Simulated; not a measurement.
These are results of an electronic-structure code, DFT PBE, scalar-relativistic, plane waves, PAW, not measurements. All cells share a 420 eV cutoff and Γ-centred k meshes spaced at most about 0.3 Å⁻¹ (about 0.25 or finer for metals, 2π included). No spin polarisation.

All energies are static (0 K, no zero-point motion).

Two forms of Bi₂Pd₃Br were relaxed alike.

A. Space group P6/mmm (No. 191), hexagonal, a = 5.928 Å, c = 4.609 Å. Bi is surrounded by 6 Pd at 2.87 Å and 3 Bi at 3.42 Å; Pd has 4 Bi at 2.87 Å, 4 Pd at 2.96 Å and 2 Br at 2.96 Å; Br is surrounded by 6 Pd at 2.96 Å.

B. Space group P6/mmm (No. 191), hexagonal, a = 5.924 Å, c = 4.535 Å. Bi is surrounded by 6 Pd at 2.84 Å, 3 Br at 3.42 Å and 3 Bi at 3.42 Å; Pd has 4 Bi at 2.84 Å, 4 Pd at 2.96 Å and 4 Br at 3.73 Å; around Br lie 6 Bi at 3.42 Å and 12 Pd at 3.73 Å.

Question: Which would you expect to be lower, and how large is the difference?

Answer: A is lower, by 44 meV/atom. A has space group P6/mmm (No. 191), 23.4 Å³/atom and no gap on its mesh; B has space group P6/mmm (No. 191), 23.0 Å³/atom and no gap. Counting Bi or Pd atoms around Br (for each partner element, those within 1.25 times its shortest distance or 1.15 times the sum of covalent radii, where it is the nearest in units of that sum or under 1.3; the shortest distance is added where it is long for a bond), A has Br 6 and B has Br 6 from 3.4 Å. Both come from invented guesses. The lowest form computed isn't among them: it has space group Cm (No. 8), 23.5 Å³/atom and lies 78 meV/atom below the best shown.

Spin–orbit coupling, which can matter for Bi, is left out. A magnetic state wasn't ruled out in cells without spin, among them P6/mmm at 23.4 Å³/atom, P6/mmm at 23.0 Å³/atom. Cells relaxed within their symmetry can be saddle points. Some types were kept out of the candidates beforehand, so the set may lack a known form.
